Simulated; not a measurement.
All numbers below come from an electronic-structure code, DFT PBE, scalar-relativistic, plane waves, PAW. All cells share a 420 eV cutoff and Γ-centred k meshes spaced at most about 0.3 Å⁻¹ (about 0.25 or finer for metals, 2π included). No spin polarisation.

Each guess is relaxed in cell and atoms at zero pressure, on a coarse mesh first where it starts far from rest and then on a converged one. The steps can't lower the symmetry of the start, but it can rise. Energies are static (0 K, no zero-point motion).

This guess for ZrC isn't its lowest structure:

Space group P6_3/mmc (No. 194). a = 3.426 Å, b = 3.426 Å, c = 13.128 Å, α = 90.00°, β = 90.00°, γ = 120.00°
```json
{"atom": "Zr", "site": "4f", "symmetry": "3m.", "x": "0.6667", "y": "0.3333", "z": "0.8771"}
{"atom": "C", "site": "2a", "symmetry": "-3m.", "x": "0.0000", "y": "0.0000", "z": "0.0000"}
{"atom": "C", "site": "2d", "symmetry": "-6m2", "x": "0.6667", "y": "0.3333", "z": "0.2500"}
```

Task: Where does the relaxation end?

Result: P6_3/mmc at 16.7 Å³/atom → P6_3/mmc at 13.5 Å³/atom. Conventional cell: a = 3.311 Å, c = 11.360 Å. Zr is surrounded by 6 C at 2.34–2.42 Å and 1 Zr at 2.97 Å; around C on a site of symmetry -3m lie 6 Zr at 2.34 Å; around C on a site of symmetry -6m2 lie 6 Zr at 2.42 Å.

```cif
data_structure
_symmetry_space_group_name_H-M 'P 1'
_symmetry_Int_Tables_number 1
_cell_length_a 3.3108
_cell_length_b 3.3108
_cell_length_c 11.3604
_cell_angle_alpha 90.000
_cell_angle_beta 90.000
_cell_angle_gamma 120.000
_cell_volume 107.84
loop_
_atom_site_label
_atom_site_type_symbol
_atom_site_fract_x
_atom_site_fract_y
_atom_site_fract_z
_atom_site_occupancy
Zr1 Zr 0.66667 0.33333 0.88062 1
Zr2 Zr 0.33333 0.66667 0.11938 1
Zr3 Zr 0.33333 0.66667 0.38062 1
Zr4 Zr 0.66667 0.33333 0.61938 1
C1 C 0.00000 0.00000 0.00000 1
C2 C 0.00000 0.00000 0.50000 1
C3 C 0.66667 0.33333 0.25000 1
C4 C 0.33333 0.66667 0.75000 1
```

Task: How far does this end lie above the lowest form of ZrC relaxed in the same way, and what is that form?

Result: It lies 292 meV/atom above the lowest of the 12 forms computed, a structure that the Crystallography Open Database (COD) lists, of the rock salt type. Space group Fm-3m (No. 225), cubic, a = 4.709 Å. Zr is surrounded by 6 C at 2.35 Å; around C lie 6 Zr at 2.35 Å. That form has 13.0 Å³/atom and no gap on its mesh, nor has the guess's end. Counting C atoms around Zr (those within 1.25 times the shortest such distance or 1.15 times the sum of covalent radii, 1.27 where that leaves under three), the guess's end and the lowest form both have Zr 6.

Some structure types and database cells were kept out of the candidates from the start, so a known form may be missing.

The relaxed structure keeps six carbon neighbours around each Zr, as in rock salt, so its 292 meV/atom penalty comes from how the polyhedra are arranged rather than from lost Zr–C contacts. Half the carbon sits in octahedra, with bonds of 2.34 Å, almost the rock salt value. The other half sits in trigonal prisms, where the bonds stretch to 2.42 Å and the eclipsed metal layers bring Zr atoms to 2.97 Å across the prism. The longer prismatic bonds probably reflect repulsion between these facing layers, and the cell is also less dense than rock salt.

Electron count points the same way. In a group 4 carbide the valence electrons essentially fill the C 2p–metal d bonding states of rock salt, leaving the Fermi level near a pseudogap. Prismatic stacking, as in WC, gains more from the extra d electrons of a group 6 metal, which can occupy metal–metal bonding states. The preference for rock salt agrees with the known structure of ZrC, but the total energies alone don't separate the electronic contribution from the repulsive one.
